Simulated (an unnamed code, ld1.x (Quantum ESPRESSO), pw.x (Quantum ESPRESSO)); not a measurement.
## Ni (Z = 28): does the ultrasoft potential hold in the solid?

* Element: nickel (Ni)
* Generator: ld1.x (Quantum ESPRESSO) 7.5
* Type: ultrasoft
* Functional: PBEsol
* Relativity: scalar-relativistic
* Frozen core: [Ne]
* Valence charge: 18
* Reference configuration: 3s2 3p6 3d8 4s2 4p0
* Partial waves: 3s (bound): rcut 1.00, rcutus 1.25 bohr; 4s (bound): rcut 1.00, rcutus 1.25 bohr; 3p (bound): rcut 1.10, rcutus 1.45 bohr; 4p (bound, empty): rcut 1.10, rcutus 1.45 bohr; 3d (bound): rcut 0.85, rcutus 1.15 bohr; 3d channel at -0.05 Ry: rcut 0.85, rcutus 1.15 bohr
* Local potential: all-electron potential smoothed inside 0.90 bohr (lloc = -2)
* Core correction: a·sin(br)/r model core inside 0.65 bohr
* Augmentation charge: PSQ, inside the norm-conserving radii

Crystal test: bcc Ni in pw.x 7.5, no spin, 17³ k-points, Fermi–Dirac smearing 0.01 Ry, cutoffs 170/900 Ry. The lattice is a test structure that the element need not adopt, and mesh and smearing are coarse. Spin polarisation and strong correlation are left out, which matters for this element.

pw.x input:

```
&control
  calculation='scf', prefix='x', pseudo_dir='./', outdir='./tmp', tstress=.true., disk_io='none'
/
&system
  ibrav=0, nat=1, ntyp=1, ecutwfc=170, ecutrho=900, nbnd=17,
  occupations='smearing', smearing='fd', degauss=0.01
/
&electrons
  conv_thr=1e-09, mixing_beta=0.4, electron_maxstep=70
/
ATOMIC_SPECIES
Ni 1.0 Ni.UPF
CELL_PARAMETERS angstrom
  -1.37792765 1.37792765 1.37792765
  1.37792765 -1.37792765 1.37792765
  1.37792765 1.37792765 -1.37792765
ATOMIC_POSITIONS crystal
Ni 0.0000 0.0000 0.0000
K_POINTS automatic
17 17 17 0 0 0
```

```bash
pw.x < Ni.scf.in > Ni.scf.out
```

Problem. How does the run end?

Solution. Failed (cdiaghg: S matrix not positive definite). The atomic test gives a lowest overlap eigenvalue of -1.22 in the p channel. The ghost test of this file was not conclusive. Its overlap operator is not positive definite. Atomic configuration tests: test run stopped at test 6 of 7 (negative rho). The log shows:

```
Message from routine setup:
     using ibrav=0 with symmetry is DISCOURAGED, use correct ibrav instead
     lattice parameter (alat)  =       4.5101  a.u.
     unit-cell volume          =      70.6213 (a.u.)^3
     number of electrons       =        18.00
     number of Kohn-Sham states=           17
     kinetic-energy cutoff     =     170.0000  Ry
     charge density cutoff     =     900.0000  Ry
     scf convergence threshold =      1.0E-09
     Exchange-correlation= PBESOL
     number of k points=   165  Fermi-Dirac smearing, width (Ry)=  0.0100
     iteration #  1     ecut=   170.00 Ry     beta= 0.40
     Error in routine cdiaghg (64):
     S matrix not positive definite
```
